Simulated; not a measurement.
Structure optimisation: manganese, simple cubic

Level of theory: DFT, BLYP, plane waves (420 eV) with PAW, scalar-relativistic. (PAW data from PBE, frozen cores regenerated.)

k-point mesh 13×13×13, Fermi-Dirac smearing 0.05 eV, starting moments 3.00 μB. Cell and atoms relax.

Starting structure:

```yaml
crystal:
  lattice:
    - [2.3324620846, 0.0, 0.0]
    - [0.0, 2.3324620846, 0.0]
    - [0.0, 0.0, 2.3324620846]
  atoms:
    - { symbol: Mn, position: [0.0, 0.0, 0.0], spin: 3.0 }
hamiltonian:
  xc: blyp
  pseudopotentials:
    kind: paw
    paw:
      Mn: "pseudopotentials/Mn.paw"
basis:
  ecutwfc: 420
  fft_grid_basis: typed
kpoints:
  mp_grid: { grid: [13, 13, 13], shift: [0, 0, 0] }
magnetization:
  spin_polarized: true
scf:
  occupations: { method: fermi_dirac, width: 0.05 }
relax:
  max_steps: 60
  f_tol: 0.01
  cell: {}
output:
  write_density: true
  write_potential: true
  elf: true
  volumetric_format: npy
```

Task: What cell does the relaxation end in?

Result: Pm-3m (spin ignored) with a = 2.319 Å; 12.47 Å³ per atom against 12.69 at the start (-1.7 %).

Task: How much energy does the relaxation gain?

Result: 2.0 meV per atom.

Path of the relaxation (the plane waves are chosen anew near the end, which can shift the energy a little):

```csv
step,E − E(final) (meV/atom),V (Å³/atom),P (GPa),max force (eV/Å)
0,2.00,12.689,-2.83,0.000
1,0.40,12.569,-1.33,0.000
2,-0.05,12.464,0.06,0.000
3,-0.05,12.468,0.00,0.000
4,0.00,12.468,-0.01,0.000
```

Task: Which magnetic state does it end in?

Result: ferromagnetic, net 0.53 μB per atom; moments 0.51 μB.

Timing: the BLYP relaxation behind this needed 5.3 s of wall time on 2 threads (processor not recorded). The program was a development build.
